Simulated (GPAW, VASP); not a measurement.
Given: the input of a run of VASP 6.6.1 on PtS. The cell comes from a database or a generator and needn't be the stable form of this composition.

File INCAR:

```
ALGO = Normal
EDIFF = 1E-6
ENCUT = 520
ISIF = 2
ISMEAR = 0
ISPIN = 2
LASPH = True
LCHARG = False
LDAU = True
LDAUJ = 0 0
LDAUL = 2 -1
LDAUPRINT = 1
LDAUTYPE = 2
LDAUU = 8 0
LMAXMIX = 4
LMIXTAU = True
LORBIT = 11
LREAL = False
LWAVE = False
MAGMOM = 0.5 0
METAGGA = R2SCAN
NELM = 100
PREC = Accurate
SIGMA = 0.05
```

File KPOINTS:

```
k-points
0
Gamma
  6 6 6
```

Contents of POSCAR:

```
PtS
1.0
    0.0000000000      2.8954083300      2.8954083300
    2.8954083300      0.0000000000      2.8954083300
    2.8954083300      2.8954083300      0.0000000000
Pt S
1 1
Direct
    0.0000000000      0.0000000000      0.0000000000
    0.2500000000      0.2500000000      0.2500000000
```

Potentials or basis: VASP PAW PBE potentials, release 64 (Pt, S).

Command:

```console
$ cat potpaw_PBE.64/Pt/POTCAR potpaw_PBE.64/S/POTCAR > POTCAR
$ mpirun -np 1 vasp_std > vasp.out
```

Problem. What does the same run look like in GPAW 26.7.0 (ASE script)? Potentials or basis there: GPAW PAW data sets (gpaw-data 1.2.1), cutoff 600 eV.

Solution. As run (cutoffs and basis follow the program's own potentials, and thresholds, step limits or extra output files can differ):

The input run.py:

```python
from ase.dft.bandgap import bandgap
from ase.io import read, write
from ase.units import GPa
from gpaw import GPAW, PW

atoms = read('POSCAR')
atoms.set_initial_magnetic_moments([0.5, 0.0])

calc = GPAW(mode=PW(600),
            xc='MGGA_X_R2SCAN+MGGA_C_R2SCAN',
            kpts={'size': (6, 6, 6), 'gamma': True},
            occupations={'name': 'methfessel-paxton', 'order': 0, 'width': 0.05},
            setups={'Pt': ':d,8.0'},
            nbands=22,
            convergence={'density': 1e-05, 'energy': 1e-05},
            maxiter=150,
            txt='gpaw.txt')
atoms.calc = calc
energy = atoms.get_potential_energy()
forces = atoms.get_forces()
stress = atoms.get_stress()
calc.write('gs.gpw')
write('result.traj', atoms)
print(f'Energy: {energy:.6f} eV')
print('Forces (eV/A):')
print(forces.round(4))
print('Stress (GPa):', (stress / GPa).round(3))
print('Moments:', calc.get_magnetic_moments().round(3))
print('Fermi level:', round(calc.get_fermi_level(), 4), 'eV')
print(f'Gap: {bandgap(calc)[0]:.4f} eV, direct: {bandgap(calc, direct=True)[0]:.4f} eV')
```

The input POSCAR:

```
PtS
1.0
    0.0000000000      2.8954083300      2.8954083300
    2.8954083300      0.0000000000      2.8954083300
    2.8954083300      2.8954083300      0.0000000000
Pt S
1 1
Direct
    0.0000000000      0.0000000000      0.0000000000
    0.2500000000      0.2500000000      0.2500000000
```

Potentials or basis: GPAW PAW data sets (gpaw-data 1.2.1), pw.

Launch:

```console
$ OMP_NUM_THREADS=1 python run.py
```

Both were run:

|  | VASP | GPAW |
| --- | --- | --- |
| Pressure | -18.8 GPa | -14.7 GPa |
| Net moment | 0.38 μB per cell | 0.19 μB per cell |

The potentials hold 16 and 22 valence electrons a cell.

VASP's potentials were made for PBE. GPAW's potentials were made for PBE.

The magnetic state is the one that the start led to; the real crystal's order can differ.

The two runs disagree by more than potentials and bases usually give (in gap, levels, pressure or energy); the cause wasn't traced.

The cell lies far from this level's equilibrium.

How U acts hangs on each program's projectors.

Pressure is positive in compression.

Wall times: r2SCAN+U single point in GPAW, 4.1 min on one thread of Arm Neoverse V2. Each time covers all that its run computed. The hosts were shared with other jobs.
